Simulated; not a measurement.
Input

```yaml
crystal:
  lattice:
    - [-1.5762414942, 1.5762414942, 1.5762414942]
    - [1.5762414942, -1.5762414942, 1.5762414942]
    - [1.5762414942, 1.5762414942, -1.5762414942]
  atoms:
    - { symbol: Ir, position: [0.0, 0.0, 0.0] }
hamiltonian:
  xc: pbe
  pseudopotentials:
    kind: paw
    paw:
      Ir: "pseudopotentials/Ir.paw"
basis:
  ecutwfc: 420
  fft_grid_basis: typed
kpoints:
  mp_grid: { grid: [16, 16, 16], shift: [0, 0, 0] }
magnetization:
  spin_polarized: false
scf:
  occupations: { method: fermi_dirac, width: 0.1 }
  lower_state_search: "off"
output:
  stress: true
  write_density: true
  write_potential: true
  elf: true
  volumetric_format: npy
```

Output

```
Engine: dft, x86_64-unknown-linux-gnu
Pseudopotentials: kind: paw
Pseudopotential: Ir, paw, valence charge 17, recommended cutoff 420 eV (normal) 
Functional definition: PBE
  parameter kappa = 0.804
  parameter beta = 0.06672455060314922
  exchange = pbe_x(kappa = kappa, mu = beta*pi^2/3)
  correlation = pbe_c(beta = beta)
Crystal: 1 atoms, lattice volume = 15.665 Å³
Basis set: ecut = 420 eV, 321 PW (Γ)
Bands: 13, of which v1, the nominal top of the filled ones, is band 9 counted from 1 (8 counted from 0)
Symmetry: 48 space group operations
Space group: Im-3m (ITA 229), of the structure as read, at distance tolerance 2.5e-5 Å
k-points: 145 of 4096
Non-local potential: Ir, projectors of the file, l = 0: 3, l = 1: 2, l = 2: 2, l = 3: 1
PAW form: soft (Blöchl's): semilocal exchange-correlation on the pseudo side does not see the compensation charge
PAW one-centre angular grid: Ir, 590 points (default); XC on 64 Gauss nodes
Initial density: superposition of atomic densities (neutral atoms: chi_scale 0, normalization atom), corrected by the library's trained network
Initial wavefunctions: pseudopotential atomic-orbital guess
Functional: x = pbe(κ = 0.804, μ = 0.2195149727645171), c = pbe(β = 0.06672455060314922)
SCF iter   1: F=—  HF=-11934.685938 eV  |F-HF|=—  |Δ(HF+E_count)|=         —  Δρ=5.82e-3  dr2=1.45e-3  ethr=1.77e-3  ⟨swp⟩=5.0  Hψ=9569  notcnv=0
SCF iter   2: F=—  HF=-11934.686583 eV  |F-HF|=—  |Δ(HF+E_count)|=   6.44e-4  Δρ=2.82e-3  dr2=2.32e-4  ethr=8.53e-6  ⟨swp⟩=2.3  Hψ=3732  notcnv=0
SCF iter   3: F=—  HF=-11934.686856 eV  |F-HF|=—  |Δ(HF+E_count)|=   2.74e-4  Δρ=1.02e-3  dr2=3.63e-5  ethr=1.37e-6  ⟨swp⟩=2.5  Hψ=2613  notcnv=0
SCF iter   4: F=—  HF=-11934.686899 eV  |F-HF|=—  |Δ(HF+E_count)|=   4.28e-5  Δρ=6.75e-5  dr2=1.89e-7  ethr=2.14e-7  ⟨swp⟩=2.0  Hψ=2507  notcnv=0
iter 5 did not close the SCF: its close was put off for the readings that it lacked (scf_convergence_deferred on its scf_iter line)
SCF iter   5: F=-11934.686899 eV  HF=-11934.686899 eV  |F-HF|=1.75e-10  |Δ(HF+E_count)|=   1.70e-7  Δρ=7.12e-6  dr2=2.67e-9  ethr=1.11e-9  ⟨swp⟩=2.2  Hψ=2740  notcnv=0
SCF iter   6: F=-11934.686899 eV  HF=-11934.686899 eV  |F-HF|=1.27e-10  |Δ(HF+E_count)|=  3.04e-10  Δρ=2.04e-6  dr2=2.96e-10  ethr=1.57e-11  ⟨swp⟩=4.0  Hψ=8980  notcnv=0
SCF 1 converged in 6 iterations: F = -11934.686899 eV  dr2 = 2.96e-10
SCF converged after 6 iterations
Free energy (F): -11934.686899 eV
Harris-Foulkes:  -11934.686899 eV  (|F-HF|=1.27e-10)
Internal energy: -11934.605851 eV  (E = F + TS)
E sigma→0 (E₀):  -11934.646375 eV
Entropy (-TS):   -0.081048 eV (-81.048 meV/atom)
Fermi energy:    22.473637 eV
--- Per-component energies (eV) ---
  E_band       = -125.691418
  E_kinetic    = 621.212902
  E_local      = -1183.863993  (includes V_loc(G=0)·N_el)
  E_nonlocal   = 73.198994
  E_hartree    = 447.064463
  E_xc         = -266.696160
  E_vxc        = -298.355696  (∫ρ·V_xc dr)
  E_paw        = -9223.501059  (= ΣΔE_a)
  E_vpaw       = -232.013041  (= ΣTr[D̂ρ^β])
  E_aug_tail   = 0.000061  (compensation charges beyond the density's cutoff)
  E_ewald      = -2402.021060
  E_smearing   = -0.081048  (= −TS)
  E_closure    = 0.000000  (closes the sum)
  Σ components = -11934.686899   (vs F -11934.686899, Δ=0.00e0)
--- Stress (GPa, compression-positive) ---
      -10.742901       0.000000      -0.000000
       -0.000000     -10.742901      -0.000000
        0.000000       0.000000     -10.742901
  P = ⅓ Tr σ = -10.7429 GPa (-107.429 kbar)
--- Band table (eV; the first three rows and the last of 145) ---
  k-point 0: bands = ["-69.7031", "-26.2917", "-26.2917", "-26.2917", "12.6263", "19.2754", "19.2754", "19.2754", "22.0183", "22.0183", "38.7147", "38.7147", "38.7147"]
  k-point 1: bands = ["-69.7014", "-26.3138", "-26.2993", "-26.2916", "12.7927", "19.2021", "19.2714", "19.4170", "21.9190", "22.0230", "38.8089", "38.9218", "38.9696"]
  k-point 2: bands = ["-69.6965", "-26.3764", "-26.3207", "-26.2914", "13.2730", "18.9995", "19.2426", "19.8343", "21.7011", "22.0409", "38.9646", "39.2982", "39.7116"]
  k-point 144: bands = ["-69.6226", "-26.7057", "-26.7057", "-26.7057", "16.2164", "16.2164", "23.8561", "23.8561", "23.8561", "30.0524", "30.0524", "30.0524", "36.0044"]
```

Command:

```sh
dft run input.yaml --threads 1 --pin off --max-ram 3584MiB --backend cpu --events-out ev --progress --plain --runs-dir out
```

On 1 thread of Intel(R) Xeon(R) Platinum 8259CL CPU @ 2.50GHz (Skylake/Cascade Lake) (shared host) this took about 4.1 s of wall time and 3.6 s of CPU time.
